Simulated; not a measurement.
**CdS with Ba replacing Cd — gradients around a point defect**

Defect: Ba replacing Cd, neutral cell, 32 atoms; a supercell of CdS (wurtzite type, P6_3mc) built from a COD entry, with the ions relaxed around the defect (PBE).

Space group P3m1 (No. 156); a = 8.3000, c = 13.4740 Å, γ = 120.00°.

```csv
site,Wyckoff,site symmetry,x,y,z
Ba,1a,3m.,0.0000,0.0000,0.0308
Cd2,1a,3m.,0.0000,0.0000,0.4827
Cd3,3d,.m.,0.0091,0.5045,0.9916
Cd4,3d,.m.,0.9900,0.4950,0.5024
Cd9,3d,.m.,0.1759,0.8241,0.2590
Cd10,3d,.m.,0.1655,0.8345,0.7374
Cd15,1c,3m.,0.6667,0.3333,0.2414
Cd16,1c,3m.,0.6667,0.3333,0.7576
S17,1a,3m.,0.0000,0.0000,0.2470
S18,1a,3m.,0.0000,0.0000,0.6757
S19,3d,.m.,0.0029,0.5015,0.1823
S20,3d,.m.,0.9923,0.4962,0.6881
S25,3d,.m.,0.1725,0.8275,0.4454
S26,3d,.m.,0.1740,0.8260,0.9239
S31,1c,3m.,0.6667,0.3333,0.4297
S32,1c,3m.,0.6667,0.3333,0.9449
```

One atom of each set is listed.

Level of theory: DFT, r2SCAN, plane waves and PAW, scalar-relativistic, 500 eV cutoff, Γ-centred 3×3×2 k-points, Fermi–Dirac smearing 0.01 eV.

Conventions: |V_zz| ≥ |V_yy| ≥ |V_xx|, η = (V_xx − V_yy)/V_zz, C_Q = eQV_zz/h.

Moments used: Q(137Ba) = 236.0 mb; Q(33S) = -69.40 mb. A dash for C_Q marks nuclei without such a moment.

The last gradient column comes from a run on the pure host: its own cell of 4 atoms at the same lattice, r2SCAN, 9×9×5 k-points, ions relaxed with PBE. Small differences can come from the two k-meshes.

(1) List the sites by distance from the defect with their parameters.

Answers

(1) The run is not spin-polarised.

```tsv
site	atoms alike	distance (Å)	to the next image (Å)	V_zz (10²¹ V/m²)	η	C_Q (MHz)	V_zz (η) in the pure host
Ba	1	0.00	8.30	-12.75	0.00	-72.8	Cd 0.34 (0.00)
S26	3	2.89	6.42	-8.77	0.03	14.7	-0.051 (0.00)
S17	1	2.91	8.80	-10.45	0.00	17.5	-0.051 (0.00)
Cd9	3	3.98	6.96	-4.53	0.48	–	0.34 (0.00)
Cd3	3	4.18	4.18	5.11	0.10	–	0.34 (0.00)
Cd10	3	4.61	7.48	3.17	0.31	–	0.34 (0.00)
S19	3	4.62	4.62	0.86	0.72	-1.45	-0.051 (0.00)
S18	1	4.78	8.69	-1.34	0.00	2.24	-0.051 (0.00)
S32	1	4.93	4.93	-0.53	0.00	0.896	-0.051 (0.00)
Cd15	1	5.57	5.57	0.65	0.00	–	0.34 (0.00)
Cd16	1	6.04	6.04	-1.45	0.00	–	0.34 (0.00)
Cd2	1	6.09	7.39	4.12	0.00	–	0.34 (0.00)
S31	1	7.20	7.20	0.82	0.00	-1.37	-0.051 (0.00)
Cd4	3	7.59	7.59	1.44	0.73	–	0.34 (0.00)
```

The nearest sites are listed, then the nearest (where missing) and the farthest of each element: 14 of 16 sites, with |V_zz| up to 1.98 on the others.

Against the pure host, among the host's own atoms, the gradient tensor moves most on S17 at 2.91 Å, by 10.40 along its most changed direction (V_zz from -0.051 to -10.45); on Cd4, the farthest listed (7.59 Å), it moves by 1.62. On S26, S19 and Cd4 the largest value lies along another axis than in the host, so the two V_zz can't be compared directly. On Cd16 and S31 the defect's part outweighs the host's, and V_zz turns sign along the same axis.

The impurity has 4 S at 2.89–2.91 Å. It stands 0.4 Å off the host's site.

The defect repeats with the cell of 32 atoms, so it feels its images. Cd3, S19, S32, Cd15, Cd16, S31 and Cd4 lie about as near to a second image as to the first, so V_zz and η there (zeros too) aren't those beside a lone defect. The relaxation keeps the site symmetry 3m of the start, so the impurity can move only along its axis; a start off the site could end lower. Without spin–orbit coupling (the program notes it for Ba and Cd) the gradients can shift by some per cent, and by up to a factor of two, as the program warns.

Run times: of two timed runs behind this (inputs of 4 to 32 atoms), the shorter took 62 s of wall time and the longer 90 s, on 1 to 4 threads of Arm Neoverse N1 or Arm Neoverse V2. Launch command of the longer: `dft run input.yaml --threads 4 --pin off --max-ram 8192MiB --backend cpu --events-out ev --progress --plain --runs-dir out`. The machines were shared with other jobs. The program was a development build.
